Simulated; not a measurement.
Method: DFT PBE, scalar-relativistic, plane waves, PAW. Each cell gets a short relaxation within its symmetry: 420 eV, a coarse mesh through Γ, smearing of 0.2 eV, at most 16 steps to 0.08 eV/Å and 0.8 GPa. No spin polarisation. Energies are free energies per atom, good to about 0.1 eV/atom between metallic cells, end volumes are rough, and groups of ends are read at 0.1 Å.

Two trial cells of Ge6Pd, not yet relaxed:

A.

```yaml
crystal:
  lattice:
    - [4.90828, 0.00000, 0.00000]
    - [0.00000, 4.90828, 0.00000]
    - [0.00000, 0.00000, 5.30147]
  atoms:
    - { symbol: Ge, position: [0.72168, 0.50000, 0.84195] }
    - { symbol: Ge, position: [0.27832, 0.50000, 0.84195] }
    - { symbol: Ge, position: [0.50000, 0.27832, 0.15805] }
    - { symbol: Ge, position: [0.50000, 0.72168, 0.15805] }
    - { symbol: Ge, position: [0.00000, 0.00000, 0.00000] }
    - { symbol: Ge, position: [0.00000, 0.00000, 0.50000] }
    - { symbol: Pd, position: [0.50000, 0.50000, 0.50000] }
```

B.

```yaml
crystal:
  lattice:
    - [0.00000, 4.06852, 4.06852]
    - [4.06852, 0.00000, 4.06852]
    - [4.06852, 4.06852, 0.00000]
  atoms:
    - { symbol: Ge, position: [0.75746, 0.24254, 0.24254] }
    - { symbol: Ge, position: [0.24254, 0.75746, 0.75746] }
    - { symbol: Ge, position: [0.24254, 0.75746, 0.24254] }
    - { symbol: Ge, position: [0.75746, 0.24254, 0.75746] }
    - { symbol: Ge, position: [0.24254, 0.24254, 0.75746] }
    - { symbol: Ge, position: [0.75746, 0.75746, 0.24254] }
    - { symbol: Pd, position: [0.75000, 0.75000, 0.75000] }
```

Task: Compare their energies before and after the relaxation.

Result: As given, B is lower by 1.20 eV/atom. Relaxed, B is lower by 0.20 eV/atom, so the order holds. A goes from P-4m2 at 18.2 Å³/atom to P-4m2 at 23.1 Å³/atom and gains 1.01 eV/atom. B goes from F-43m at 19.2 Å³/atom to Fm-3m at 19.8 Å³/atom and gains 0.01 eV/atom. The closest pair in A goes from Ge–Pd at 2.11 Å to Ge–Pd at 2.45 Å. The closest pair in B goes from Ge–Ge at 2.79 Å to Ge–Ge at 2.90 Å. At the end: counting Ge atoms around Pd (those within 1.25 times the shortest such distance or 1.15 times the sum of covalent radii), A has Pd 4 and B has Pd 12. A holds Ge–Ge pairs (shortest 2.48 Å); in B the shortest Ge–Ge distance is 2.90 Å, near bonding range too. The lowest end among all the guesses of this search lies 0.19 eV/atom under the better of the two.

Cost: of two of the runs behind this (PBE cell relaxation; inputs of 7 atoms), the shorter took 12 s of wall time and the longer 26 s, on one thread of Intel Xeon 6975P-C (Granite Rapids). Launch command: `dft run input.yaml --threads 1 --pin off --max-ram 2560MiB --backend cpu --events-out ev --progress --plain --runs-dir out`. The hosts were shared, so the times are rough. The program was a development build.
